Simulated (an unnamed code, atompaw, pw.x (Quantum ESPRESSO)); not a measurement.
# From atom to crystal: PAW (atompaw) potential for Al (Z = 13)

```json
{
 "Element": "Al",
 "Generator": "atompaw 4.2.0.5",
 "Type": "PAW",
 "Functional": "LDA (PW92)",
 "Relativity": "scalar-relativistic",
 "Frozen core": "[Ne]",
 "Valence charge": "3",
 "Reference configuration": "3s2 3p1",
 "Partial waves": "3s (bound): rc 2.70 bohr; 3s channel at 1.2 Ry: rc 2.70 bohr; 3p (bound): rc 2.70 bohr; 3p channel at 1.3 Ry: rc 2.70 bohr",
 "Local potential": "bessel scheme, radius 1.80 bohr",
 "Core correction": "smooth core density matched at 2.70 bohr",
 "Augmentation charge": "besselshape compensation charge, radius 2.50 bohr; PAW radius 2.70 bohr; waves and projectors: modrrkj vanderbiltortho"
}
```

Atomic tests: cutoffs needed: 6 Ry and 6 Ry (the cutoffs (Ry, on a coarse ladder) from which the occupation-weighted sum of valence levels, in a spherical-Bessel basis at the reference potential, stays within 10 and 1 mRy of its value at 400 Ry); ghost test: no extra level below or beside the all-electron valence levels (s, p, d, f tested) (spherical-Bessel basis up to 400 Ry, 20 bohr box); lowest eigenvalue of the overlap operator: 0.17 (s channel).

Crystal test: bcc Al in pw.x 7.5, no spin, 14³ k-points, Fermi–Dirac smearing 0.01 Ry, cutoffs 40/400 Ry. The reference is all-electron LAPW (unnamed code) with the same functional, mesh and smearing; V0 and B0 come from Birch–Murnaghan fits to the pressures at five volumes. Errors are pseudo minus all-electron; Δ is the rms difference of the E(V) curves that follow from these fits, minima aligned, over ±6 % about the mean V0. Mesh and smearing are coarse, so the numbers serve the comparison and aren't converged zero-temperature values; the lattice is a test structure that the element need not adopt.

| V (Å³/atom) | P all-electron (GPa) | P pseudo (GPa) |
| --- | --- | --- |
| 15.411 | 4.35 | -0.24 |
| 15.816 | 2.08 | -0.20 |
| 16.222 | 0.10 | -0.16 |
| 16.628 | -1.63 | -0.14 |
| 17.033 | -3.14 | -0.13 |

All-electron: a0 = 3.191 Å (V0 = 16.24 Å³/atom), B0 = 73.6 GPa.

Pseudopotential: mean pressure error (GPa): -0.53. The pressure does not cross zero within the volumes sampled, so no fit is given. The pseudo pressure rises with volume over the whole range, a mechanical instability.

**Question.** At the middle volume, how do free energy and pressure move when the wave cutoff is lowered (ecutrho held at 400 Ry)?

**Answer.**

```json
{"cutoff (Ry)": "18", "shift of F (meV/atom)": "+872.3", "shift of P (GPa)": "-33.88"}
{"cutoff (Ry)": "24", "shift of F (meV/atom)": "+557.4", "shift of P (GPa)": "-10.23"}
{"cutoff (Ry)": "32", "shift of F (meV/atom)": "+52.0", "shift of P (GPa)": "-5.55"}
```

The run at the middle volume (104 k-points, 10 iterations) took about 11 s on one core of a shared host (Intel(R) Xeon(R) Platinum 8259CL CPU @ 2.50GHz, 96 threads, 755 GiB, load 50).
